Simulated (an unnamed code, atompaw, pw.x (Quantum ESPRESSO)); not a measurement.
**Equation-of-state test of one PAW (atompaw) potential (Eu (Z = 63))**

| Quantity | Value |
| --- | --- |
| Element | europium (Eu) |
| Generator | atompaw 4.2.0.5 |
| Type | PAW |
| Functional | PBE |
| Relativity | scalar-relativistic |
| Frozen core | [Kr] 4d10 |
| Valence charge | 17 |
| Reference configuration | 4f7 5s2 5p6 5d0 6s2 6p0 |
| Partial waves | 5s (bound); 6s (bound); 5p (bound); 6p (bound, empty); 5d (bound, empty); 5d channel at 0.5 Ry; 4f (bound); 4f channel at 0.5 Ry |
| Local potential | bessel scheme, radius 2.80 bohr |
| Core correction | smooth core density matched at 2.15 bohr |
| Augmentation charge | sinc compensation charge, radius 2.70 bohr; PAW radius 3.00 bohr; waves and projectors: bloechl |

Atomic tests: cutoffs needed: 25 Ry and 35 Ry (the cutoffs (Ry, on a coarse ladder) from which the occupation-weighted sum of valence levels, in a spherical-Bessel basis at the reference potential, stays within 10 and 1 mRy of its value at 400 Ry); ghost test: no extra level below or beside the all-electron valence levels (s, p, d, f tested) (spherical-Bessel basis up to 400 Ry, 20 bohr box); lowest eigenvalue of the overlap operator: 0.04 (d channel).

Crystal test: fcc Eu in pw.x 7.5, no spin, 12³ k-points, Fermi–Dirac smearing 0.01 Ry, cutoffs 45/450 Ry. The reference is all-electron LAPW (unnamed code) with the same functional, mesh and smearing; V0 and B0 come from Birch–Murnaghan fits to the pressures at five volumes. Errors are pseudo minus all-electron; Δ is the rms difference of the E(V) curves that follow from these fits, minima aligned, over ±6 % about the mean V0. Mesh and smearing are coarse, so the numbers serve the comparison and aren't converged zero-temperature values; the lattice is a test structure that the element need not adopt. Spin polarisation and strong correlation are left out, which matters for this element.

```csv
V (Å³/atom),P all-electron (GPa),P pseudo (GPa)
28.651,0.68,2.24
29.405,0.27,1.76
30.159,-0.10,1.35
30.913,-0.45,0.92
31.667,-0.76,0.55
```

All-electron: a0 = 4.929 Å (V0 = 29.94 Å³/atom), B0 = 14.6 GPa.

Pseudopotential: mean pressure error (GPa): +1.44. The pressure does not cross zero within the volumes sampled, so no fit is given. This is a poor potential for the solid.

Question: At the middle volume, how do free energy and pressure move when the wave cutoff is lowered (ecutrho held at 450 Ry)?

Answer:

```tsv
cutoff (Ry)	shift of F (meV/atom)	shift of P (GPa)
20	+825.8	-12.04
27	+186.2	-3.23
36	+21.4	-0.53
```

Input at the middle volume:

```
&control
  calculation='scf', prefix='x', pseudo_dir='./', outdir='./tmp', tstress=.true., disk_io='none'
/
&system
  ibrav=0, nat=1, ntyp=1, ecutwfc=45, ecutrho=450, nbnd=17,
  occupations='smearing', smearing='fd', degauss=0.01
/
&electrons
  conv_thr=1e-09, mixing_beta=0.4, electron_maxstep=70
/
ATOMIC_SPECIES
Eu 1.0 Eu.UPF
CELL_PARAMETERS angstrom
  0.00000000 2.47056137 2.47056137
  2.47056137 0.00000000 2.47056137
  2.47056137 2.47056137 0.00000000
ATOMIC_POSITIONS crystal
Eu 0.0000 0.0000 0.0000
K_POINTS automatic
12 12 12 0 0 0
```

```bash
pw.x < Eu.scf.in > Eu.scf.out
```

Lines of the output:

```
Message from routine setup:
     using ibrav=0 with symmetry is DISCOURAGED, use correct ibrav instead
     lattice parameter (alat)  =       6.6025  a.u.
     unit-cell volume          =     203.5230 (a.u.)^3
     number of electrons       =        17.00
     number of Kohn-Sham states=           17
     kinetic-energy cutoff     =      45.0000  Ry
     charge density cutoff     =     450.0000  Ry
     scf convergence threshold =      1.0E-09
     Exchange-correlation= SLA PW PBX PBC
     number of k points=    72  Fermi-Dirac smearing, width (Ry)=  0.0100
     iteration #  1     ecut=    45.00 Ry     beta= 0.40
     total energy              =    -639.08452747 Ry
     estimated scf accuracy    <       1.94668781 Ry
     iteration #  2     ecut=    45.00 Ry     beta= 0.40
     total energy              =    -642.86041571 Ry
     estimated scf accuracy    <       4.30319849 Ry
     iteration #  3     ecut=    45.00 Ry     beta= 0.40
     total energy              =    -642.39310913 Ry
     estimated scf accuracy    <       1.90148314 Ry
     iteration #  4     ecut=    45.00 Ry     beta= 0.40
     total energy              =    -641.92935888 Ry
     estimated scf accuracy    <       1.00506425 Ry
     iteration #  5     ecut=    45.00 Ry     beta= 0.40
     total energy              =    -642.28527764 Ry
     estimated scf accuracy    <       0.26135953 Ry
     iteration #  6     ecut=    45.00 Ry     beta= 0.40
     total energy              =    -642.22384241 Ry
     estimated scf accuracy    <       0.21238140 Ry
     iteration #  7     ecut=    45.00 Ry     beta= 0.40
     total energy              =    -642.25376399 Ry
     estimated scf accuracy    <       0.00269080 Ry
     iteration #  8     ecut=    45.00 Ry     beta= 0.40
     total energy              =    -642.25007814 Ry
     estimated scf accuracy    <       0.04357790 Ry
     [... 10 iterations left out ...]
     iteration # 19     ecut=    45.00 Ry     beta= 0.40
     total energy              =    -642.25643768 Ry
     estimated scf accuracy    <       0.00038668 Ry
     iteration # 20     ecut=    45.00 Ry     beta= 0.40
     total energy              =    -642.25643282 Ry
     estimated scf accuracy    <       0.00006671 Ry
     iteration # 21     ecut=    45.00 Ry     beta= 0.40
     total energy              =    -642.25644569 Ry
     estimated scf accuracy    <       0.00000510 Ry
     iteration # 22     ecut=    45.00 Ry     beta= 0.40
     total energy              =    -642.25644851 Ry
     estimated scf accuracy    <       0.00000014 Ry
     iteration # 23     ecut=    45.00 Ry     beta= 0.40
     c_bands:  5 eigenvalues not converged
     total energy              =    -642.25644896 Ry
     estimated scf accuracy    <       0.00000055 Ry
     iteration # 24     ecut=    45.00 Ry     beta= 0.40
     total energy              =    -642.25644888 Ry
     estimated scf accuracy    <       0.00000301 Ry
     iteration # 25     ecut=    45.00 Ry     beta= 0.40
     total energy              =    -642.25644931 Ry
     estimated scf accuracy    <          4.1E-09 Ry
     iteration # 26     ecut=    45.00 Ry     beta= 0.40
     the Fermi energy is    14.3867 ev
!    total energy              =    -642.25644932 Ry
     estimated scf accuracy    <          6.0E-10 Ry
     smearing contrib. (-TS)   =      -0.08401740 Ry
     convergence has been achieved in  26 iterations
          total   stress  (Ry/bohr**3)                   (kbar)     P=       13.54
     Message from routine punch:
     Nothing written, as per user request (disk_io='none')
```

The run at the middle volume (72 k-points, 26 iterations) took about 70 s on one core of a shared host (Intel(R) Xeon(R) 6975P-C, 192 threads, 756 GiB, load 78).
